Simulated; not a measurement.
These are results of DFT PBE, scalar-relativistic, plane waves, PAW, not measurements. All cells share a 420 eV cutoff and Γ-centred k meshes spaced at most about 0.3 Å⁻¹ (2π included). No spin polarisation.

All energies are static (0 K, no zero-point motion).

Compare these two cells of BaCdCl4, each relaxed at this level.

A.

```yaml
crystal:
  lattice:
    - [-3.47116, 3.47116, 4.01386]
    - [3.47116, -3.47116, 4.01386]
    - [3.47116, 3.47116, -4.01386]
  atoms:
    - { symbol: Ba, position: [0.50000, 0.50000, 0.00000] }
    - { symbol: Cd, position: [0.00000, 0.00000, 0.00000] }
    - { symbol: Cl, position: [0.97965, 0.38853, 0.00000] }
    - { symbol: Cl, position: [0.38853, 0.97965, 0.00000] }
    - { symbol: Cl, position: [0.61147, 0.61147, 0.59112] }
    - { symbol: Cl, position: [0.02035, 0.02035, 0.40888] }
```

B.

```yaml
crystal:
  lattice:
    - [-2.83300, 2.83300, 6.93864]
    - [2.83300, -2.83300, 6.93864]
    - [2.83300, 2.83300, -6.93864]
  atoms:
    - { symbol: Ba, position: [0.75000, 0.25000, 0.50000] }
    - { symbol: Cd, position: [0.00000, 0.00000, 0.00000] }
    - { symbol: Cl, position: [0.52385, 0.02385, 0.50000] }
    - { symbol: Cl, position: [0.18311, 0.18311, 0.00000] }
    - { symbol: Cl, position: [0.97615, 0.47615, 0.50000] }
    - { symbol: Cl, position: [0.81689, 0.81689, 0.00000] }
```

Problem. Which form is favoured at zero pressure, and by what margin per atom?

Solution. A is lower, by 58 meV/atom. A has space group I-42m (No. 121), 32.2 Å³/atom and a gap of 3.71 eV on its mesh; B has Ba and Cd ordered on anatase sites, space group I-4m2 (No. 119), 37.1 Å³/atom and a gap of 2.79 eV. Counting Cl atoms around Ba and Cd (those within 1.25 times the shortest such distance or 1.15 times the sum of covalent radii; a plus sign parts nearer from farther groups), A has Ba 8, Cd 4 and B has Ba 6, Cd 2+4. The denser one is the lower, and pressure would at first widen the difference. Both come from invented guesses.

Kohn–Sham gaps at this level usually fall short of measured ones. Cells relaxed within their symmetry can be saddle points.
